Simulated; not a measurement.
# Equation of state of aluminium, fcc

All numbers below come from an electronic-structure code, DFT, r2SCAN, plane waves (500 eV) with PAW, scalar-relativistic. (PAW data from PBE, frozen cores regenerated.)

The cell is scaled uniformly from the relaxed one, with fractional coordinates and shape fixed. Energies are extrapolated to zero smearing, pressures are those at the given smearing. Magnetic state: spin not included.

```
V (Å³/atom)  E − E₀ (meV/atom)  P (GPa)
     14.010               82.4    15.64
     14.647               33.7     9.28
     15.284                7.7     4.15
     15.921                0.0     0.03
     16.558                6.9    -3.27
     17.194               25.5    -5.92
     17.831               53.5    -8.02
```

Question: Fit a third-order Birch-Murnaghan equation.

Answer: V₀ = 15.92 Å³/atom, B₀ = 92 GPa, B₀′ = 4.5.

Cost: 7 timed runs behind this (r2SCAN equation of state) took 5 to 7.5 s of wall time each (median 6.5 s), on one thread (processor not recorded). The program was a development build.
